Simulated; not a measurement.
A plane-wave DFT run (scalar-relativistic PAW potentials unless the input names others): input and command.

```yaml
crystal:
  lattice:
    - [4.0514406356, 0.0, 0.0]
    - [-2.0257203178, 3.5086505124, 0.0]
    - [0.0, 0.0, 15.5723174954]
  atoms:
    - { symbol: Si, position: [0.0, 0.0, -0.0104957522] }
    - { symbol: P, position: [0.0, 0.0, 0.1352376344] }
    - { symbol: Si, position: [0.3333333333, 0.6666666667, 0.1554451202] }
    - { symbol: P, position: [0.3333333333, 0.6666666667, 0.3027041645] }
    - { symbol: Si, position: [0.6666666667, 0.3333333333, 0.3222644785] }
    - { symbol: P, position: [0.6666666667, 0.3333333333, 0.4698443546] }
    - { symbol: Si, position: [0.0, 0.0, 0.4895042478] }
    - { symbol: P, position: [0.0, 0.0, 0.6352376344] }
    - { symbol: Si, position: [0.6666666667, 0.3333333333, 0.6554451202] }
    - { symbol: P, position: [0.6666666667, 0.3333333333, 0.8027041645] }
    - { symbol: Si, position: [0.3333333333, 0.6666666667, 0.8222644785] }
    - { symbol: P, position: [0.3333333333, 0.6666666667, 0.9698443546] }
basis:
  ecutwfc: 420
kpoints:
  mp_grid: { grid: [21, 21, 6] }
hamiltonian:
  xc: pbe
scf:
  occupations: { method: gaussian, width: 0.1 }
  max_iter: 3
output:
  forces: true
  eigenvalues: true
  stress: true
```

```bash
dft run input.yaml --threads 1 --pin off --max-ram 2560MiB --backend cpu --events-out ev --progress --plain --runs-dir out
```

Abridged log:
```
Basis set: ecut = 420 eV, 4361 PW (Γ), exchange–correlation on 60×60×216 points (8 copies of the dense FFT grid, shifted against one another)
Bands: 39, of which v1, the nominal top of the filled ones, is band 27 counted from 1 (26 counted from 0)
Symmetry: 12 space group operations
k-points: 192 of 2646 (time reversal used)
SCF iter   1: F=—  HF=-8347.995713 eV  |F-HF|=—  |Δ(HF+E_count)|=         —  Δρ=3.87e-3  dr2=1.17e-1  ethr=1.77e-3  ⟨swp⟩=8.0  Hψ=99524  notcnv=0
SCF iter   2: F=—  HF=-8347.982829 eV  |F-HF|=—  |Δ(HF+E_count)|=   1.29e-2  Δρ=2.05e-3  dr2=3.16e-2  ethr=2.16e-4  ⟨swp⟩=6.9  Hψ=49006  notcnv=0
SCF iter   3: F=—  HF=-8347.978706 eV  |F-HF|=—  |Δ(HF+E_count)|=   4.12e-3  Δρ=4.81e-4  dr2=1.64e-3  ethr=5.86e-5  ⟨swp⟩=6.7  Hψ=48779  notcnv=0
```

Task: What should be changed?

Result: The fault is too few SCF iterations (scf.max_iter: not typed → 3, the first being the value of the sound run). Setting it back cures it. The log, from which this was withheld above, says: «Error: did not converge after 3 iterations: dr2 = 1.64e-3 (threshold 1.00e-7), under the density mixer `msr1`, which `scf.mixing.algorithm: auto` chose by the deck's other keys (type `scf.mixing.algorithm: msr1` to keep it); raise `scf.max_iter`, which need not help a stalled SCF, or adjust the mixing (`scf.mixing`) or, under a smearing, its width (`scf.occupations.width` …» The run stopped without converging. A reference run from the same start on usual settings converged with pressure 0.02 GPa, largest force 0.033 eV/Å, no gap on the mesh.

It took 100 s on 1 thread of Intel(R) Xeon(R) Platinum 8488C (Sapphire Rapids), on a shared host, peak memory 1.3 GiB.